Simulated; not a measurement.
# Two states of FeN

```
CELL_PARAMETERS angstrom
0.00000 2.15806 2.15806
2.15806 0.00000 2.15806
2.15806 2.15806 0.00000
ATOMIC_POSITIONS crystal
Fe 0.00000 0.00000 0.00000
N 0.50000 0.50000 0.50000
```

The numbers come from plane-wave PAW DFT: PBE, 420 eV, 9×9×9 Γ-centred k points, fermi-dirac occupations (width 0.1 eV). Nothing was relaxed.

State A: Fe1 up (collinear spin). State B: no moments (no spin polarisation).

**Question.** Compare the two self-consistent states.

**Answer.** State A is lower by 326.8 meV an atom at zero smearing; in free energy at this smearing B lies +307.5 meV an atom from A.

| state | free energy (meV/atom) | largest moment in a small sphere (μB) | net moment (μB/cell) | gap on mesh (eV) | pressure (GPa) | largest force (eV/Å) |
| --- | --- | --- | --- | --- | --- | --- |
| A | 0.0 | 2.85 | 3.18 | metal | -23.8 | 0.00 |
| B | 307.5 | 0.00 | 0.00 | metal | -43.2 | 0.00 |

Origin: a known structure type with other elements, at an estimated volume, so it need not be a known compound. Caveats: semilocal functionals often miss the gap of such magnets; atoms or cell far from equilibrium; odd electron count without spin polarisation, so a magnetic state may lie lower.

Run times: of two timed runs behind this (inputs of 2 atoms), the shorter took 10 s of wall time and the longer 13 s, on one thread (processor not recorded). The program was a development build.
